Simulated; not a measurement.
Two free-standing sheets computed with an electronic-structure code: As (buckled honeycomb monolayer, relaxed with r2SCAN, a = 3.575 Å); Sc2CCl2 (MXene monolayer, relaxed with r2SCAN, a = 3.438 Å). These are one-electron levels of isolated sheets against the vacuum level; interface dipoles and quasiparticle corrections are left out. All cells are spin-unpolarised, without nuclear motion, and some may be hypothetical.

```
 level  As valence top (eV)  As conduction bottom (eV)  Sc2CCl2 valence top (eV)  Sc2CCl2 conduction bottom (eV)
   PBE                -5.43                      -3.76                     -5.94                           -5.06
r2SCAN                -5.70                      -3.73                     -6.16                           -4.98
 HSE06                -5.86                      -3.58                     -6.42                           -4.71
  PBE0                -6.19                      -3.25                     -6.78                           -4.37
```

Work out the band offsets of the pair with HSE06.
Valence offset: -5.86 − (-6.42) = 0.56 eV, with As on top. Conduction offset: |-3.58 − (-4.71)| = 1.13 eV, with Sc2CCl2 lower.

Which type of alignment is that, and where do carriers collect?
Type II: holes collect in As and electrons in Sc2CCl2, across an interlayer gap of -4.71 − (-5.86) = 1.15 eV. All levels in the table give this type.

What is the lattice mismatch?
(3.438 − 3.575)/3.575 = -3.8 %, so a stack forms a moiré pattern or strains both layers.

Do the edges of As straddle the water redox levels at pH 0, −4.44 and −5.67 eV?
The conduction bottom, -3.58 eV, lies 0.86 eV above H⁺/H₂, and the valence top, -5.86 eV, 0.19 eV below O₂/H₂O: yes, before overpotentials and solvation.

The runs are scalar-relativistic, without spin-orbit coupling.

Where an edge lies off the special points, it is a point of the mesh or the k point where a search put PBE's edge or least direct gap, reused for the other functionals, whose own edges may lie a little apart; PBE's own value is read along its path and can be a few hundredths of an eV high.

The meshes of the hybrids are coarse, so their gaps aren't converged to the digits shown.

Timing: 12 timed runs behind this (inputs of 2 to 5 atoms) took 3.4 s to 2.4 min of wall time each (median 37 s), on 2 to 4 threads of AMD EPYC 7R13 (Zen 3) or Arm Neoverse V1, plus one NVIDIA H100 GPU for 4 of the runs. Of these: PBE band structure (2 runs), 3.4 to 6.1 s each on 2 to 4 threads; HSE06 single point (2 runs), 62 s to 2.4 min each on 2 to 4 threads, plus one NVIDIA H100 GPU for one of the runs. Launch command of the longest: `dft run input.yaml --threads 4 --pin off --max-ram 5529MiB --backend cpu --events-out ev --progress --plain --runs-dir out`. This isn't a like-for-like benchmark. The hosts were shared with other jobs. The program was a development build.
